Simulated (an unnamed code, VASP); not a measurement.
**Ga2SeS (Ga2SSe, 2 layers, AB): VASP beside the unnamed code**

Wanted: the spread between two codes on one cell, functional and k mesh. Of the first pair: The structure shown is the start of the unnamed-code relaxation below; VASP solves that cell, so the two are compared at the walk's first step.

Main program and level: unnamed code; plane waves, with VASP 6.6.1 beside it; PBE with D3(BJ).

### 1. The structure

The cell holds 8 atoms: 2 Se, 4 Ga and 2 S. Its edges and angles: a = 3.705 Å, b = 3.705 Å, c = 55.009 Å, α = 90.0°, β = 90.0°, γ = 120.0°. Vacuum lies along c.

### 2. The unnamed code: relaxation, PBE with D3(BJ)

The unnamed code runs on its default PAW (the set named soft_2) files.

The two programs are compared at the cell with which this relaxation starts, whose forces are those of its first step.

Contents of input.yaml:

```yaml
crystal:
  lattice:
    - [3.705, 0.0, 0.0]
    - [-1.8525, 3.208624121, 0.0]
    - [0.0, 0.0, 55.009350595]
  atoms:
    - { symbol: Se, position: [0.3333333333, 0.6666666667, 0.3908426434] }
    - { symbol: Ga, position: [0.0, 0.0, 0.4125570936] }
    - { symbol: Ga, position: [0.0, 0.0, 0.4569131889] }
    - { symbol: S, position: [0.3333333333, 0.6666666667, 0.4722774404] }
    - { symbol: Se, position: [0.6666666667, 0.3333333333, 0.5277225596] }
    - { symbol: Ga, position: [0.3333333333, 0.6666666667, 0.5494370098] }
    - { symbol: Ga, position: [0.3333333333, 0.6666666667, 0.5937931051] }
    - { symbol: S, position: [0.6666666667, 0.3333333333, 0.6091573566] }
  periodic: [true, true, false]
kpoints:
  mp_grid: { grid: [9, 9, 1] }
hamiltonian:
  xc: pbe
  dispersion: d3bj
scf:
  occupations: { method: fermi_dirac, width: 0.05 }
  convergence: { dr2_threshold: 1.0e-09 }
relax:
  f_tol: 0.015
  max_steps: 90
  cell: {}
output:
  write_potential: true
  write_density: true
  volumetric_format: npy
```

Started as:

```console
> dft run input.yaml --threads 2 --pin off --max-ram 3072MiB --backend cpu --events-out ev --progress --plain --runs-dir out
```

Numbers of over 12 decimals in the logs are rounded to 6 here.

What it wrote:

```text
Warning: relax.cell: scf.convergence.dr2_threshold = 1e-9 eV is looser than the 1.65148840865e-10 eV advised for a relaxation that steers and ends on the stress (1e-10 eV for each atom of the cell: 8, times the square of relax.cell.stress_2d_tol = 0.05 N/m over 22.0 Å (the atoms' height at the walk's start and 5 Å past either face), 2.272e-2 GPa, over a crystal's default 0.05). What an SCF threshold leaves in a stress goes as its square root, and in the free energy as the threshold itself, and one threshold admits the most on a small cell: [figures from the program's tests cut] Set scf.convergence.dr2_threshold to 1.65148840865e-10 eV or tighter. [rest of the remark cut]
Engine: dft, x86_64-unknown-linux-gnu
Pseudopotentials: kind: paw
Pseudopotential: Se, paw, valence charge 16, recommended cutoff 420 eV (normal), Se.paw
Pseudopotential: Ga, paw, valence charge 13, recommended cutoff 420 eV (normal), Ga.paw
Pseudopotential: S, paw, valence charge 6, recommended cutoff 420 eV (normal), S.paw
Functional definition: PBE
  parameter kappa = 0.804
  parameter beta = 0.066725
  exchange = pbe_x(kappa = kappa, mu = beta*pi^2/3)
  correlation = pbe_c(beta = beta)
Crystal: 8 atoms, lattice volume = 653.949 Å³
Basis set: ecut = 420 eV, 12831 PW (Γ), exchange–correlation on 50×50×750 points (8 copies of the dense FFT grid, shifted against one another)
Bands: 58, of which v1, the nominal top of the filled ones, is band 48 counted from 1 (47 counted from 0)
Symmetry: 6 space group operations
Space group: P3m1 (ITA 156), of the structure as read, at distance tolerance 8.7e-5 Å
k-points: 12 of 81 (time reversal used)
Non-local potential: Se, projectors of the file, l = 0: 2, l = 1: 2, l = 2: 3, l = 3: 1
Non-local potential: Ga, projectors of the file, l = 0: 2, l = 1: 2, l = 2: 3, l = 3: 1
Non-local potential: S, projectors of the file, l = 0: 2, l = 1: 2, l = 2: 2
PAW form: soft (Blöchl's): semilocal exchange-correlation on the pseudo side does not see the compensation charge
PAW one-centre angular grid: Se, 590 points (default); XC on 64 Gauss nodes
PAW one-centre angular grid: Ga, 590 points (default); XC on 64 Gauss nodes
PAW one-centre angular grid: S, 110 points (default); XC on 64 Gauss nodes
Initial density: superposition of atomic densities (neutral atoms: chi_scale 0, normalization atom), corrected by the library's trained network
Initial wavefunctions: pseudopotential atomic-orbital guess
Functional: x = pbe(κ = 0.804, μ = 0.219515), c = pbe(β = 0.066725)
SCF iter   1: F=—  HF=-27880.923596 eV  |F-HF|=—  |Δ(HF+E_count)|=         —  Δρ=1.11e-3  dr2=2.51e-2  ethr=1.77e-3  ⟨swp⟩=11.2  Hψ=3709  notcnv=0  defer=9
preconditioner: auto → Resta (q_TF=auto, 1.982 Å⁻¹)  ε∞=1.8  [insulator: Δε(μ)=1.185 eV  Ē_g=14.412 eV  σ=0.050 eV  W_gap=1.00  n_scr=64 (ndim 8)  ℏωp=12.7 eV  f_vac=0.717  D(μ)=0.00/eV (n_scr^D=0)  ε∞_Penn≈1.8  vacuum switching on, ρ_ref=1.5e-2 e/Å³]
SCF iter   2: F=—  HF=-27880.924504 eV  |F-HF|=—  |Δ(HF+E_count)|=   9.08e-4  Δρ=6.84e-4  dr2=3.87e-2  ethr=2.62e-5  ⟨swp⟩=3.5  Hψ=1570  notcnv=0  defer=48
SCF iter   3: F=—  HF=-27880.920793 eV  |F-HF|=—  |Δ(HF+E_count)|=   3.71e-3  Δρ=3.44e-4  dr2=3.85e-3  ethr=2.62e-5  ⟨swp⟩=2.6  Hψ=819  notcnv=0  defer=48
SCF iter   4: F=—  HF=-27880.920908 eV  |F-HF|=—  |Δ(HF+E_count)|=   1.16e-4  Δρ=1.52e-4  dr2=2.21e-4  ethr=4.01e-6  ⟨swp⟩=2.2  Hψ=918  notcnv=0  defer=42
SCF iter   5: F=—  HF=-27880.921110 eV  |F-HF|=—  |Δ(HF+E_count)|=   2.01e-4  Δρ=6.24e-5  dr2=3.66e-5  ethr=2.31e-7  ⟨swp⟩=3.4  Hψ=1189  notcnv=0  defer=42
SCF iter   6: F=—  HF=-27880.921142 eV  |F-HF|=—  |Δ(HF+E_count)|=   3.28e-5  Δρ=3.76e-5  dr2=5.25e-5  ethr=3.81e-8  ⟨swp⟩=2.6  Hψ=1131  notcnv=0  defer=42
SCF iter   7: F=—  HF=-27880.921142 eV  |F-HF|=—  |Δ(HF+E_count)|=   7.09e-7  Δρ=1.20e-5  dr2=2.78e-6  ethr=3.81e-8  ⟨swp⟩=2.7  Hψ=827  notcnv=0  defer=42
SCF iter   8: F=—  HF=-27880.921121 eV  |F-HF|=—  |Δ(HF+E_count)|=   2.10e-5  Δρ=5.28e-6  dr2=1.76e-7  ethr=2.89e-9  ⟨swp⟩=2.9  Hψ=1375  notcnv=0  defer=42
SCF iter   9: F=—  HF=-27880.921121 eV  |F-HF|=—  |Δ(HF+E_count)|=   1.38e-7  Δρ=1.87e-6  dr2=2.41e-8  ethr=1.83e-10  ⟨swp⟩=2.9  Hψ=1453  notcnv=0  defer=42
SCF iter  10: F=—  HF=-27880.921121 eV  |F-HF|=—  |Δ(HF+E_count)|=   7.93e-8  Δρ=6.04e-7  dr2=6.11e-9  ethr=2.52e-11  ⟨swp⟩=2.6  Hψ=1136  notcnv=0  defer=42
[...]
SCF iter   8: F=—  HF=-27881.195828 eV  |F-HF|=—  |Δ(HF+E_count)|=   7.49e-8  Δρ=1.94e-6  dr2=4.19e-8  ethr=5.83e-10  ⟨swp⟩=3.2  Hψ=1252  notcnv=0  defer=3
SCF iter   9: F=—  HF=-27881.195828 eV  |F-HF|=—  |Δ(HF+E_count)|=   7.76e-9  Δρ=1.03e-6  dr2=8.99e-9  ethr=4.36e-11  ⟨swp⟩=3.4  Hψ=1415  notcnv=0  defer=3
SCF iter  10: F=-27881.195828 eV  HF=-27881.195828 eV  |F-HF|=6.91e-11  |Δ(HF+E_count)|=  7.28e-12  Δρ=3.73e-7  dr2=9.05e-10  ethr=1.04e-12  ⟨swp⟩=8.8  Hψ=5488  notcnv=0
SCF 5 converged in 10 iterations: F = -27881.195828 eV  dr2 = 9.05e-10
relax step   5: F+E_penalty+E_count = -27881.19582833 eV  Δ(F+E_penalty+E_count) = -3.744e-4 eV  max|allowed force component| = 6.572e-3 eV/Å  Δτ_max = 0.0279 Å  P = +0.047 N/m  Ω = 645.636 Å³  energy of the carried Pulay correction = +4.615e-4 eV  fix = [c, alpha, beta]  reactions: c +0.000 N/m  (10 SCF iters, accepted)
Initial wavefunctions: pseudopotential atomic-orbital guess (no wavefunctions were taken with the density)
iter 1 solved again at ethr=1.22e-7 eV; its pass at ethr=3.10e-3 eV (dr2=1.17e-4 eV) is discarded
SCF iter   1: F=—  HF=-27881.195429 eV  |F-HF|=—  |Δ(HF+E_count)|=         —  Δρ=7.31e-6  dr2=1.18e-7  ethr=1.22e-7  ⟨swp⟩=5.8  Hψ=6728  notcnv=0
preconditioner: auto → Resta (q_TF=auto, 1.986 Å⁻¹)  ε∞=1.8  [insulator: Δε(μ)=1.703 eV  Ē_g=14.272 eV  σ=0.050 eV  W_gap=1.00  n_scr=64 (ndim 8)  ℏωp=12.7 eV  f_vac=0.709  D(μ)=0.00/eV (n_scr^D=0)  ε∞_Penn≈1.8  vacuum switching on, ρ_ref=1.5e-2 e/Å³]
SCF iter   2: F=—  HF=-27881.195381 eV  |F-HF|=—  |Δ(HF+E_count)|=   4.78e-5  Δρ=5.92e-6  dr2=9.76e-8  ethr=1.23e-10  ⟨swp⟩=3.8  Hψ=2016  notcnv=0
SCF iter   3: F=—  HF=-27881.195381 eV  |F-HF|=—  |Δ(HF+E_count)|=   3.73e-8  Δρ=1.06e-6  dr2=3.73e-8  ethr=1.02e-10  ⟨swp⟩=2.0  Hψ=1152  notcnv=0
SCF iter   4: F=—  HF=-27881.195381 eV  |F-HF|=—  |Δ(HF+E_count)|=   2.24e-9  Δρ=8.55e-7  dr2=6.23e-8  ethr=3.88e-11  ⟨swp⟩=3.2  Hψ=1360  notcnv=0
SCF iter   5: F=—  HF=-27881.195381 eV  |F-HF|=—  |Δ(HF+E_count)|=   6.70e-9  Δρ=2.43e-7  dr2=1.02e-9  ethr=3.88e-11  ⟨swp⟩=1.9  Hψ=788  notcnv=0
SCF iter   6: F=-27881.195381 eV  HF=-27881.195381 eV  |F-HF|=7.53e-10  |Δ(HF+E_count)|=  5.89e-10  Δρ=6.19e-8  dr2=2.51e-11  ethr=1.04e-12  ⟨swp⟩=14.2  Hψ=5168  notcnv=0
SCF 6 converged in 6 iterations: F = -27881.195381 eV  dr2 = 2.51e-11
relax step   6: F+E_penalty+E_count = -27881.19538081 eV  Δ(F+E_penalty+E_count) = +4.475e-4 eV  max|allowed force component| = 6.532e-3 eV/Å  Δτ_max = 0.0000 Å  P = +0.046 N/m  Ω = 645.636 Å³  fix = [c, alpha, beta]  reactions: c +0.000 N/m  stress off target by 4.57e-2 N/m on what of the cell is left free  SCF on the basis re-selected at this cell (its energy is not comparable with the rows above)  (6 SCF iters)
basis re-selected at this cell: Δ(F+E_penalty+E_count) = +4.475e-4 eV, ΔP = -0.001 N/m vs the last step (what re-selecting the basis moved, of the pressure what is left beyond the Pulay correction that the steps carried, after the strain that the cell walked since its last selection, with what the two solves' SCF thresholds leave and, on support functions, any second-order correction that the steps lacked; it is no m [...]
SCF converged after 6 iterations
Free energy (F): -27881.195381 eV
Harris-Foulkes:  -27881.195381 eV  (|F-HF|=7.53e-10)
Internal energy: -27881.195381 eV  (E = F + TS)
E sigma→0 (E₀):  -27881.195381 eV
Fermi energy:    -4.782738 eV
--- Per-component energies (eV) ---
  E_band       = -2257.795376
  E_kinetic    = 911.612061
  E_local      = -638422.688830  (includes V_loc(G=0)·N_el)
  E_nonlocal   = 565.106756
  E_hartree    = 318253.642972
  E_xc         = -677.915291
  E_vxc        = -601.590557  (∫ρ·V_xc dr)
  E_paw        = -12978.926511  (= ΣΔE_a)
  E_vpaw       = -1217.518262  (= ΣTr[D̂ρ^β])
  E_aug_tail   = -0.001577  (compensation charges beyond the density's cutoff)
  E_ewald      = 304469.966105
  E_disp       = -1.991065  (pairwise vdW)
  E_smearing   = -0.000000  (= −TS)
  E_closure    = -0.000000  (closes the sum)
  Σ components = -27881.195381   (vs F -27881.195381, Δ=0.00e0)
--- Forces (eV/Å), atoms counted from 1 ---
  atom   1  Se     0.00000000     0.00000000     0.00062665
  atom   2  Ga     0.00000000    -0.00000000     0.00116418
  atom   3  Ga    -0.00000000    -0.00000000    -0.00287380
  atom   4  S      0.00000000     0.00000000    -0.00214219
  atom   5  Se     0.00000000     0.00000000     0.00653191
  atom   6  Ga    -0.00000000    -0.00000000    -0.00118739
  atom   7  Ga    -0.00000000    -0.00000000    -0.00519419
  atom   8  S      0.00000000     0.00000000     0.00307484
  max |Σ_I F_I| component: 4.81e-9 eV/Å
--- 2D stress c σ (N/m, compression-positive) ---
        0.045651      -0.000000      -0.000000
       -0.000000       0.045651       0.000000
       -0.000000       0.000000       0.000000
  P = ½ c Tr σ = 0.0457 N/m
--- Band table (eV; the first three rows and the last of 12) ---
  k-point 0: bands = [... 44 lower, -6.2493, -6.0723, -6.0723, -5.7093, -3.9679, -3.4608, -2.7517, -2.4740, ... 6 higher]
  k-point 1: bands = [... 44 lower, -6.4576, -6.2784, -6.2668, -5.6708, -3.2983, -2.9427, -2.1857, -1.9446, ... 6 higher]
  k-point 2: bands = [... 44 lower, -6.9080, -6.7246, -6.2718, -5.8783, -3.0393, -2.7855, -2.6939, -2.4724, ... 6 higher]
  k-point 11: bands = [... 44 lower, -7.6762, -7.6068, -7.4067, -7.2845, -3.4753, -3.3227, -2.5268, -2.3288, ... 6 higher]
  the weakly bound empty levels are not read free of the cell's end (no_gap_told)
--- Relaxed structure (5 steps of the walk, 5 accepted, 1 SCFs on fresh bases) ---
  F+E_penalty+E_count = -27881.19538081 eV   max|allowed force component| = 6.532e-3 eV/Å   (the final SCF, on the basis selected at the relaxed cell)
  cell:  # Å, volume = 645.6361 Å³
    - [3.681377, 1.748428517642465e-18, 0]
    - [-1.840689, 3.188166, 0]
    - [0, 0, 55.009350595]
  atoms:
    - { symbol: Se, position: [0.333333, 0.666667, 0.386984] }
    - { symbol: Ga, position: [-2.6769861286222868e-17, -3.238150488543892e-17, 0.409187] }
    - { symbol: Ga, position: [-2.6477148796874278e-17, -3.238150488543893e-17, 0.453663] }
    - { symbol: S, position: [0.333333, 0.666667, 0.472669] }
    - { symbol: Se, position: [0.666667, 0.333333, 0.528925] }
    - { symbol: Ga, position: [0.333333, 0.666667, 0.551078] }
    - { symbol: Ga, position: [0.333333, 0.666667, 0.595563] }
    - { symbol: S, position: [0.666667, 0.333333, 0.614633] }
```

The job ended after 84 s (2 threads of Intel Xeon 6975P-C (Granite Rapids), shared host; peak memory 1.1 GiB).

In the SCF lines HF is the Harris–Foulkes energy and dr2 the Hartree energy of the density residual, in eV; the loop may stop once dr2 is under the threshold and the program's other checks hold. Hψ counts applications of the Hamiltonian.

(Part 1 of 2 ends here.)

[Lines on the potential files, build, host, timing and source positions are cut from VASP's logs without a mark.]

[Logs are printed without paths, hosts, clocks, repeated set-up lines and the standing remarks that a program may print on its own settings, such as how far it seeks lower states.]

[Hosts, paths, dates, database ids (printed as entryN), source tags and the programs' standing remarks are cut or masked in the printed files.]

[VASP runs that did not converge can be left out without a line of their own.]
